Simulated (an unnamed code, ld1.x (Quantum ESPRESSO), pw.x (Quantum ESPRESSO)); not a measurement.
# Pd: does the PAW potential hold in the solid?

ld1.x (Quantum ESPRESSO) 7.5 input, shortened:

```
&input
   title='Pd', zed=46., rel=1, dft='PBE', iswitch=3,
   config='[Kr] 4d10 4f-2 5s0 5p0'
 /
 &inputp
   pseudotype=3, lpaw=.true., tm=.true., lloc=3,
   nlcc=.true.,
   which_augfun='GAUSS', rmatch_augfun=1.35
 /
7
5S  1  0   0.00   0.00  1.80  2.45  0.0
5S  1  0   0.00   0.25  1.80  2.45  0.0
5P  2  1   0.00   0.00  3.50  4.65  0.0
5P  2  1   0.00   5.25  3.50  4.65  0.0
4D  3  2  10.00   0.00  1.70  2.10  0.0
4D  3  2   0.00   1.45  1.70  2.10  0.0
4F  4  3  -2.00   0.35  4.35  4.35  0.0
 &test
   configts(1)='4d10 5s0 5p0'
 /
```

Atomic tests: cutoffs needed: 25 Ry and 40 Ry (the cutoffs (Ry, on a coarse ladder) from which the occupation-weighted sum of valence levels, in a spherical-Bessel basis at the reference potential, stays within 10 and 1 mRy of its value at 400 Ry); ghost test: ghost state, extra bound levels that the all-electron valence spectrum of the same l lacks: p at -45.7 eV; a true bound ghost makes a file unfit for plane-wave use (spherical-Bessel basis up to 400 Ry, 20 bohr box); configuration tests: 2 of 7 tests not solved or not reliable.

Crystal test: diamond Pd in pw.x 7.5, no spin, 8³ k-points, Fermi–Dirac smearing 0.01 Ry, cutoffs 50/400 Ry. The lattice is a test structure that the element need not adopt, and mesh and smearing are coarse.

pw.x input:

```
&control
  calculation='scf', prefix='x', pseudo_dir='./', outdir='./tmp', tstress=.true., disk_io='low'
/
&system
  ibrav=0, nat=2, ntyp=1, ecutwfc=50, ecutrho=400, nbnd=18,
  occupations='smearing', smearing='fd', degauss=0.01
/
&electrons
  conv_thr=1e-09, mixing_beta=0.4, electron_maxstep=70
/
ATOMIC_SPECIES
Pd 1.0 Pd.UPF
CELL_PARAMETERS angstrom
  0.00000000 2.90419528 2.90419528
  2.90419528 0.00000000 2.90419528
  2.90419528 2.90419528 0.00000000
ATOMIC_POSITIONS crystal
Pd 0.0000 0.0000 0.0000
Pd 0.2500 0.2500 0.2500
K_POINTS automatic
8 8 8 0 0 0
```

```bash
pw.x < Pd.scf.in > Pd.scf.out
```

Problem. How does the run end?

Solution. Failed (cdiaghg: S matrix not positive definite). The largest radius (4.65 bohr) exceeds half the bond length (2.38 bohr), so the spheres overlap, which is one possible source of error among others. Note: ghost state, extra bound levels that the all-electron valence spectrum of the same l lacks: p at -45.7 eV. A true bound ghost makes a file unfit for plane-wave use. Atomic configuration tests: 2 of 7 tests not solved or not reliable. The log shows:

```
Message from routine setup:
     using ibrav=0 with symmetry is DISCOURAGED, use correct ibrav instead
     lattice parameter (alat)  =       7.7614  a.u.
     unit-cell volume          =     330.6009 (a.u.)^3
     number of electrons       =        20.00
     number of Kohn-Sham states=           18
     kinetic-energy cutoff     =      50.0000  Ry
     charge density cutoff     =     400.0000  Ry
     scf convergence threshold =      1.0E-09
     Exchange-correlation= SLA  PW   PBX  PBC
     number of k points=    29  Fermi-Dirac smearing, width (Ry)=  0.0100
     iteration #  1     ecut=    50.00 Ry     beta= 0.40
     Error in routine cdiaghg (56):
     S matrix not positive definite
```
